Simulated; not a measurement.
Level of theory: DFT PBE, scalar-relativistic, plane waves, PAW. All cells share a 420 eV cutoff and Γ-centred k meshes spaced at most about 0.3 Å⁻¹ (about 0.25 or finer for metals, 2π included). No spin polarisation in the final relaxations.

Temperature and zero-point effects are left out.

Two relaxed structures of CaTl2Ge2:

A.

Space group P6_3/mmc (No. 194). a = 4.668 Å, b = 4.668 Å, c = 15.804 Å, α = 90.00°, β = 90.00°, γ = 120.00°
```json
{"atom": "Ca", "site": "2a", "symmetry": "-3m.", "x": "0.0000", "y": "0.0000", "z": "0.5000"}
{"atom": "Tl", "site": "4f", "symmetry": "3m.", "x": "0.6667", "y": "0.3333", "z": "0.3478"}
{"atom": "Ge", "site": "4f", "symmetry": "3m.", "x": "0.3333", "y": "0.6667", "z": "0.4097"}
```

B.

Space group I4/mmm (No. 139). a = 5.246 Å, b = 5.246 Å, c = 10.227 Å, α = 90.00°, β = 90.00°, γ = 90.00°
| atom | site | symmetry | x | y | z |
| --- | --- | --- | --- | --- | --- |
| Ca | 2a | 4/mmm | 0.0000 | 0.0000 | 0.0000 |
| Tl | 4e | 4mm | 0.5000 | 0.5000 | 0.1414 |
| Ge | 4d | -4m2 | 0.0000 | 0.5000 | 0.2500 |

Problem. Which is lower in energy, and by how much?

Solution. A is lower, by 89 meV/atom. A has space group P6_3/mmc (No. 194), 29.8 Å³/atom and no gap on its mesh; B has space group I4/mmm (No. 139), 28.1 Å³/atom and no gap. Counting Ge atoms around Ca and Tl (those within 1.25 times the shortest such distance or 1.15 times the sum of covalent radii; the shortest distance is added where it is long for a bond), A has Ca 6, Tl 3 and B has Ca 8 from 3.7 Å, Tl 4. The lower one is the more open, so pressure narrows the difference. Both come from invented guesses. A third cell relaxed alike, in I4/mmm, lies 64 meV/atom below the lower of the two.

These runs have no spin–orbit coupling, which can matter for Tl. Cells relaxed within their symmetry can be saddle points.

Timing: 3 of the runs behind this (PBE cell relaxation; inputs of 5 to 10 atoms) took 3.6 to 8.3 min of wall time each, on one thread of Intel Xeon Platinum 8259CL (Skylake/Cascade Lake). Launch command: `dft run input.yaml --threads 1 --pin off --max-ram 2560MiB --backend cpu --events-out ev --progress --plain --runs-dir out`. The hosts were shared, so the times are rough. The program was a development build.
